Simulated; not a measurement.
Two free-standing sheets computed with a PAW code: RuBr2 (1T monolayer, relaxed with r2SCAN, a = 3.744 Å); ZnS (honeycomb monolayer, relaxed with r2SCAN, a = 3.851 Å). These are one-electron levels of isolated sheets against the vacuum level; interface dipoles and quasiparticle corrections are left out. Computed values alone, no measurements; non-magnetic cells, some hypothetical.

```csv
level,RuBr2 valence top (eV),RuBr2 conduction bottom (eV),ZnS valence top (eV),ZnS conduction bottom (eV)
r2SCAN,-5.10,-3.57,-6.20,-2.99
HSE06,-5.94,-3.14,-6.64,-2.71
PBE0,-6.35,-2.78,-7.01,-2.38
```

Task: Work out the band offsets of the pair with HSE06.

Result: Valence offset: -5.94 − (-6.64) = 0.70 eV, with RuBr2 on top. Conduction offset: |-3.14 − (-2.71)| = 0.43 eV, with RuBr2 lower.

Task: Which type of alignment is that, and where do carriers collect?

Result: Type I: both edges of RuBr2 lie inside the gap of ZnS, so electrons and holes collect in RuBr2. All levels in the table give this type.

Task: What is the lattice mismatch?

Result: (3.851 − 3.744)/3.744 = +2.9 %, so a stack forms a moiré pattern or strains both layers.

Task: Do the edges of ZnS straddle the water redox levels at pH 0, −4.44 and −5.67 eV?

Result: The conduction bottom, -2.71 eV, lies 1.73 eV above H⁺/H₂, and the valence top, -6.64 eV, 0.97 eV below O₂/H₂O: yes, before overpotentials and solvation.

Spin-orbit coupling is left out.

Where an edge lies off the special points, it is a point of the mesh or the k point where a search put PBE's edge or least direct gap, reused for the other functionals, whose own edges may lie a little apart.

The meshes of the hybrids are coarse, so their gaps aren't converged to the digits shown.

For some runs the program warns that the potential is rough where the density is thin, which bears on empty states near the vacuum.

Timing: 12 timed runs behind this (inputs of 2 to 3 atoms) took 5.5 to 45 s of wall time each (median 20 s), on 2 threads of AMD EPYC 7R13 (Zen 3), plus one NVIDIA H100 GPU for 8 of the runs. For example: PBE band structure (2 runs), 5.5 to 5.8 s each on 2 threads; HSE06 single point (2 runs), 29 to 45 s each on one NVIDIA H100 GPU, with 2 threads. This isn't a like-for-like benchmark. The hosts were shared, so the times are rough. The program was a development build.
